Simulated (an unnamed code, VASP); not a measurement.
# Two plane-wave programs on Li

The input INCAR:

```
SYSTEM = Li
ALGO     = Normal         ! electronic algorithm
EDIFF    = 1E-6           ! SCF threshold, eV
EDIFFG   = -0.01          ! ionic threshold
ENCUT    = 600            ! plane-wave cutoff, eV
IBRION   = 2              ! ionic algorithm
ISIF     = 3              ! what is computed and relaxed
ISMEAR   = -1             ! smearing method
LASPH    = .True.         ! aspherical terms in the spheres
LCHARG   = .False.        ! write CHGCAR
LREAL    = .False.        ! projectors in reciprocal space
LWAVE    = .False.        ! write WAVECAR
NELM     = 60             ! most SCF steps
NSW      = 80             ! ionic steps
PREC     = Accurate       ! precision mode
SIGMA    = 0.1            ! smearing width, eV
```

The input KPOINTS:

```
k-points
0
Gamma
  12 12 3
  0 0 0
```

File POSCAR:

```
Li
1.0
    3.1264265076      0.0000000000      0.0000000000
   -1.5632132538      2.7075647787      0.0000000000
    0.0000000000      0.0000000000     10.2109089739
Li
4
Direct
    0.0000000000      0.0000000000      0.0000000000
    0.0000000000      0.0000000000      0.5000000000
    0.3333333333      0.6666666667      0.2500000000
    0.6666666667      0.3333333333      0.7500000000
```

Input for the unnamed code:

```yaml
crystal:
  lattice:
    - [3.1264265076, 0.0, 0.0]
    - [-1.5632132538, 2.7075647787, 0.0]
    - [0.0, 0.0, 10.2109089739]
  atoms:
    - { symbol: Li, position: [0.0, 0.0, 0.0] }
    - { symbol: Li, position: [0.0, 0.0, 0.5] }
    - { symbol: Li, position: [0.3333333333, 0.6666666667, 0.25] }
    - { symbol: Li, position: [0.6666666667, 0.3333333333, 0.75] }
hamiltonian:
  xc: lda
  pseudopotentials:
    kind: paw
    paw:
      Li: "pseudopotentials/Li.paw"
basis:
  ecutwfc: 420
  fft_grid_basis: typed
kpoints:
  mp_grid: { grid: [12, 12, 3], shift: [0, 0, 0] }
magnetization:
  spin_polarized: false
scf:
  occupations: { method: fermi_dirac, width: 0.1 }
relax:
  max_steps: 60
  f_tol: 0.01
  cell: {}
```

The cell was built by a generator and needn't be a form met in nature.

Alike in both runs: task relaxation of cell and atoms; functional LDA; k mesh 12 × 12 × 3; occupations fermi-dirac, width 0.1 eV; no spin polarisation.

|  | VASP | unnamed code |
| --- | --- | --- |
| version | VASP 6.6.1 | unnamed code |
| potentials or method | VASP PAW LDA potentials, release 64 (Li_sv) | plane waves (420 eV) with PAW, scalar-relativistic |
| plane-wave cutoff (eV) | 600 | 420 |
| valence electrons in the cell | 12 | 12 |

```csv
,VASP,unnamed code,unnamed code less VASP
relaxed volume (Å³/atom),18.64,18.98,+0.343
relaxed cell length with the largest relative difference (Å),2.978,2.997,+0.0194
energy change over the relaxation (meV/atom),-17,-14,+3.0
```

The unnamed code warned: «pseudo_functional_mismatch».

Caveats: the cutoff is under 1.25 times the usual one of these potentials, so pressure, stress and relaxed cells hold a basis-set (Pulay) error (VASP).

How long it took:

- unnamed code: 2.4 s of wall time on 2 threads of an Intel Xeon Platinum 8488C (Sapphire Rapids).

Each run was timed once on a shared host, so it is rough. The unnamed code's time covers its whole relaxation, of 5 steps. The unnamed code was a development build. These times show the scale of the cost.
